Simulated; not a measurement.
AlB3P4, ordered on the zincblende lattice (I-42m) with 8 atoms a cell at its r2SCAN geometry, run at 3 levels of theory. No spin polarisation. The prototype was imposed, so other structures may be more stable.

The r2SCAN input:
```yaml
crystal:
  lattice:
    - [-2.3984302585, 2.3984302585, 4.7703543457]
    - [2.3984302585, -2.3984302585, 4.7703543457]
    - [2.3984302585, 2.3984302585, -4.7703543457]
  atoms:
    - { symbol: B, position: [0.75, 0.25, 0.5] }
    - { symbol: P, position: [0.1423250646, 0.5893228033, 0.0] }
    - { symbol: B, position: [0.5, 0.5, 0.0] }
    - { symbol: P, position: [0.8576749354, 0.8576749354, 0.4469977387] }
    - { symbol: B, position: [0.25, 0.75, 0.5] }
    - { symbol: P, position: [0.5893228033, 0.1423250646, 0.0] }
    - { symbol: Al, position: [0.0, 0.0, 0.0] }
    - { symbol: P, position: [0.4106771967, 0.4106771967, 0.5530022613] }
kpoints:
  mp_grid: { grid: [8, 8, 8] }
  band_path:
    path:
      - [0.0, 0.0, 0.0]
      - [0.0, 0.0, 0.5]
      - [0.25, 0.25, 0.25]
      - [0.0, 0.5, 0.0]
      - [0.5, 0.5, -0.5]
      - [0.3131964842, 0.6868035158, -0.3131964842]
      - [-0.3131964842, 0.3131964842, 0.3131964842]
      - [-0.1263929684, 0.1263929684, 0.5]
      - [0.5, 0.5, -0.1263929684]
      - [-0.098958, -0.098958, 0.098958]
    npoints: 1
hamiltonian:
  xc: r2scan
scf:
  occupations: { method: fixed }
  n_extra_bands: 6
output:
  forces: true
  stress: true
  eigenvalues: true
```

Main results, then, where recorded, the levels near the gap in eV from the Fermi energy (columns number the bands from 0), one row a point of the path (Γ, X, P, N, M, S, S₀, R, G, Γ–M (0.20)):
```
Crystal: 8 atoms, lattice volume = 109.765 Å³
Symmetry: 8 space group operations
Space group: I-42m (ITA 121)
```
```
Basis set: ecut = 500 eV, 2817 PW (Γ)
k-points: 59 of 512 (time reversal used)
SCF converged after 7 iterations
Free energy (F): -4049.457194 eV
Fermi energy:    8.108086 eV
--- Forces (eV/Å), atoms counted from 1 ---
  atom   1  B       0.00000      0.00000      0.00000
  atom   2  P       0.00043    -0.00043    -0.00040
  atom   3  B       0.00000      0.00000      0.00000
  atom   4  P       0.00043      0.00043      0.00040
  atom   5  B       0.00000      0.00000      0.00000
  atom   6  P     -0.00043      0.00043    -0.00040
  atom   7  Al      0.00000      0.00000      0.00000
  atom   8  P     -0.00043    -0.00043      0.00040
--- Stress (GPa, compression-positive) ---
        0.023610       0.000000       0.000000
        0.000000       0.023610       0.000000
        0.000000       0.000000      -0.013693
  P = ⅓ Tr σ = 0.0112 GPa (0.112 kbar)
```
```tsv
band_11	band_12	band_13	band_14	band_15	band_16	band_17	band_18
-3.840	-3.840	-0.274	0.000	0.000	1.176	1.348	3.401
-2.421	-2.011	-1.864	-1.009	-0.994	2.634	3.307	3.517
-2.935	-2.531	-2.462	-1.075	-1.075	3.242	3.242	3.824
-3.952	-3.545	-2.537	-1.956	-1.657	3.278	3.420	3.997
-3.379	-3.379	-3.069	-1.801	-1.801	1.573	1.611	1.700
-3.756	-3.384	-2.979	-1.679	-1.393	1.614	3.121	4.214
-3.756	-3.384	-2.979	-1.679	-1.393	1.614	3.121	4.214
-2.751	-2.601	-1.856	-1.473	-1.121	2.871	3.846	4.134
-2.751	-2.601	-1.856	-1.473	-1.121	2.871	3.846	4.134
-3.799	-3.799	-0.520	-0.213	-0.213	1.141	1.540	3.341
```

The r2SCAN gap is indirect, 1.14 eV (Γ to Γ–M (0.20 of the way from Γ)), below the direct gap of 1.18 eV at Γ.

HSE06. Against the first input these blocks differ (the band path and keys that only write files left aside):
```yaml
kpoints:
  mp_grid: { grid: [4, 4, 4] }
hamiltonian:
  xc: hse06
```

```
Basis set: ecut = 420 eV, 2107 PW (Γ)
k-points: 13 of 64 (time reversal used)
Exchange kernel: α = 0.2500, screened, ω = 0.2079 Å⁻¹, Wigner–Seitz truncation, v(0) = 1045.0445 eV·Å³, q-mesh 4×4×4
hybrid outer 1: dexx = +1.302e-2 eV, tail = 7.75e-6 eV
hybrid outer 2: dexx = +3.784e-7 eV, tail = 4.10e-9 eV, Δε = 1.01e-3 eV, ΔF = 1.55e-3 eV/Å
hybrid SCF converged: 2 outer / 10 inner (+4 warm-up)
Free energy (F): -4033.144146 eV
Fermi energy:    7.750327 eV
--- Forces (eV/Å), atoms counted from 1 ---
  atom   1  B       0.00000      0.00000      0.00000
  atom   2  P     -0.04266      0.04266    -0.05580
  atom   3  B       0.00000      0.00000      0.00000
  atom   4  P     -0.04266    -0.04266      0.05580
  atom   5  B       0.00000      0.00000      0.00000
  atom   6  P       0.04266    -0.04266    -0.05580
  atom   7  Al      0.00000      0.00000      0.00000
  atom   8  P       0.04266      0.04266      0.05580
--- Stress (GPa, compression-positive) ---
       -1.111010       0.000000       0.000000
        0.000000      -1.111010       0.000000
        0.000000       0.000000      -1.235290
  P = ⅓ Tr σ = -1.1524 GPa (-11.524 kbar)
```
```tsv
band_11	band_12	band_13	band_14	band_15	band_16	band_17	band_18
-3.985	-3.985	-0.282	0.000	0.000	1.651	1.874	4.087
-2.485	-2.079	-1.925	-1.049	-1.020	3.223	3.938	4.026
-3.047	-2.599	-2.523	-1.112	-1.112	3.871	3.871	4.380
-4.099	-3.692	-2.615	-2.010	-1.701	3.879	3.973	4.611
-3.480	-3.480	-3.194	-1.847	-1.847	2.081	2.146	2.146
-3.929	-3.496	-3.086	-1.719	-1.428	2.125	3.674	4.838
-3.929	-3.496	-3.086	-1.719	-1.428	2.125	3.674	4.838
-2.844	-2.671	-1.913	-1.513	-1.159	3.462	4.346	4.731
-2.844	-2.671	-1.913	-1.513	-1.159	3.462	4.346	4.731
-3.940	-3.940	-0.530	-0.207	-0.207	1.626	2.058	3.976
```

The HSE06 gap is indirect, 1.63 eV (Γ to Γ–M (0.20 of the way from Γ)), below the direct gap of 1.65 eV at Γ. With the atoms held, the mean pressure is -1.2 GPa (compression positive). (The program warns that its thresholds are loose for a hybrid's stress.)

**Question.** Another run on the same cell gave
```
Basis set: ecut = 420 eV, 2107 PW (Γ)
k-points: 13 of 64 (time reversal used)
hybrid outer 1: dexx = +2.109e-2 eV, tail = 1.84e-5 eV
hybrid outer 2: dexx = +2.231e-6 eV, tail = 4.00e-9 eV, Δε = 1.42e-3 eV, ΔF = 1.90e-3 eV/Å
hybrid SCF converged: 2 outer / 11 inner (+4 warm-up)
Free energy (F): -4034.186309 eV
Fermi energy:    7.409513 eV
--- Forces (eV/Å), atoms counted from 1 ---
  atom   1  B       0.00000      0.00000      0.00000
  atom   2  P     -0.03566      0.03566    -0.04984
  atom   3  B       0.00000      0.00000      0.00000
  atom   4  P     -0.03566    -0.03566      0.04984
  atom   5  B       0.00000      0.00000      0.00000
  atom   6  P       0.03566    -0.03566    -0.04984
  atom   7  Al      0.00000      0.00000      0.00000
  atom   8  P       0.03566      0.03566      0.04984
--- Stress (GPa, compression-positive) ---
       -1.215979       0.000000       0.000000
        0.000000      -1.215979       0.000000
        0.000000       0.000000      -1.340143
  P = ⅓ Tr σ = -1.2574 GPa (-12.574 kbar)
```
```tsv
band_11	band_12	band_13	band_14	band_15	band_16	band_17	band_18
-4.029	-4.029	-0.284	0.000	0.000	2.333	2.561	4.770
-2.512	-2.107	-1.952	-1.072	-1.043	3.911	4.637	4.715
-3.097	-2.628	-2.552	-1.137	-1.137	4.570	4.570	5.073
-4.156	-3.745	-2.659	-2.041	-1.734	4.578	4.672	5.321
-3.520	-3.520	-3.236	-1.879	-1.879	2.764	2.827	2.827
-3.994	-3.538	-3.126	-1.748	-1.454	2.801	4.368	5.549
-3.994	-3.538	-3.126	-1.748	-1.454	2.801	4.368	5.549
-2.886	-2.698	-1.937	-1.540	-1.180	4.149	5.036	5.446
-2.886	-2.698	-1.937	-1.540	-1.180	4.149	5.036	5.446
-3.983	-3.983	-0.535	-0.207	-0.207	2.308	2.746	4.661
```
Which level of theory and mesh gave it?

**Answer.** It is PBE0, judged by the exchange loop and the size of the gap (a near hybrid could fit too), on 4×4×4; the blocks that differ from the first input, but for the band path:
```yaml
kpoints:
  mp_grid: { grid: [4, 4, 4] }
hamiltonian:
  xc: pbe0
```
The PBE0 gap is indirect, 2.31 eV (Γ to Γ–M (0.20 of the way from Γ)), below the direct gap of 2.33 eV at Γ. The mean pressure at these positions is -1.3 GPa, compression counted positive. The stress of a hybrid is loosely converged here.

Small level splittings and stresses of the hybrids carry the error of their coarser meshes.

Totals of different functionals can't be compared.

Wall times with 8 atoms in the input: PBE band structure, 8.2 s; r2SCAN single point, 11 s; r2SCAN relaxation, 32 s; PBE relaxation, 40 s; HSE06 single point, 66 s; PBE0 single point, 66 s. They ran on 4 threads of Arm Neoverse V2. Launch command: `dft run input.yaml --threads 4 --pin off --max-ram 6451MiB --backend cpu --events-out ev --progress --plain --runs-dir out`. The times give a sense of scale, and aren't a controlled comparison. The hosts were shared, so the times are rough. The program was a development build.
